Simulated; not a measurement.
**AlBP2: rattling a relaxed structure**

The cell was found from a structure generator's guess, not taken from experiment.

These are results of DFT PBE, scalar-relativistic, plane waves, PAW, not measurements. Cutoff 420 eV; k points 12×12×6 on the computed 4-atom cell (Γ-centred); Gaussian smearing, width 0.02 eV; no spin polarisation.

The cell below (4 atoms, space group P3m1 (No. 156)) is relaxed within its symmetry.

```
Al B P
1.0
     3.52016    0.00000    0.00000
    -1.76008    3.04854    0.00000
     0.00000    0.00000    6.01820
Al B P
1 1 2
Direct
  0.33333 0.66667 0.00545
  0.66667 0.33333 0.50581
  0.33333 0.66667 0.40250
  0.66667 0.33333 0.83624
```

For the test a repeat of it with 8 atoms (edges 3.52, 6.02, 6.10 Å) was strained at random (σ = 1.5 % a component), the atoms were moved at random (σ = 0.15 Å), and all was relaxed again on a coarse 4×2×2 mesh (in the run’s order of axes) with 0.10 eV smearing, with no symmetry imposed.

Q: Does it come back?

A: It returns, within 1 meV/atom of the unmoved cell on that mesh and with the same symmetry when read at 0.1 Å (Pc at 0.01 Å, so small strains and shifts remain). No instability shows in this cell; modes of other wave vectors, which need another repeat, aren't tested. Another cell of AlBP2 relaxed alike, in P-4m2, lies 48 meV/atom lower, so this cell isn't the stable form at this level.

Wall-clock times, where recorded: PBE single point (8 atoms), 4.3 s; PBE cell relaxation (3 runs, 4 to 8 atoms), 24 to 38 s each. They ran on one thread of AMD EPYC 7R43 (Zen 3). The times give a sense of scale, and aren't a controlled comparison. The hosts were shared, so the times are rough. The program was a development build.
